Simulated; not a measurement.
## Ionic part of the dielectric constant of Cs2MnS2, mode by mode

Computed with an electronic-structure code, DFT PBE, scalar-relativistic, plane waves, PAW. Settings: 420 eV plane-wave cutoff, Γ-centred 6×6×6 mesh, Gaussian smearing of 0.02 eV. Collinear spin, site moments 0.0, 0.0, 3.8, 0.0, 0.0 μB. Phonons by linear response, acoustic sum rule imposed.

Space group I4/mmm (No. 139), tetragonal, a = 6.613 Å, c = 13.694 Å. Cs has 4 S at 3.52 Å; Mn is surrounded by 2 S at 2.20 Å; S has 1 Mn at 2.20 Å and 4 Cs at 3.52 Å.

The cell was found from a structure generator's guess, not taken from experiment. Spin–orbit coupling is left out, which matters for heavy elements. Modes under 40 cm⁻¹ are poorly fixed.

The primitive cell has V = 299.42 Å³ and ε∞,xx = 2.331. Each polar mode adds Δε = (4.92064×10⁷/V)·S/ν² along x, with S its oscillator strength in e²/amu, ν in cm⁻¹ and V in Å³.

Problem. From these modes, find each Δε and ε0,xx.
```csv
ν (cm⁻¹),S_xx (e²/amu)
50.70,0.00165
111.09,0.1391
```

Solution.
```tsv
ν (cm⁻¹)	Δε
50.70	0.11
111.09	1.85
```

The sum is 1.96, so ε0,xx = 4.29; the run's tensor has 4.29.

Problem. Where do the longitudinal modes lie for a wave vector along x?

Solution. At 51.27, 149.03 cm⁻¹. The Lyddane–Sachs–Teller product Π(ν_LO/ν_TO)² = 1.84 agrees with ε0/ε∞ = 1.84.

The PBE phonon run behind this took 12 min (wall time) on 3 threads of Arm Neoverse V1, with a peak memory of 4.8 GiB. Launch command: `dft run input.yaml --threads 3 --pin off --max-ram 7680MiB --backend cpu --events-out ev --progress --plain --runs-dir out`. The host was shared, and the program was a development build.
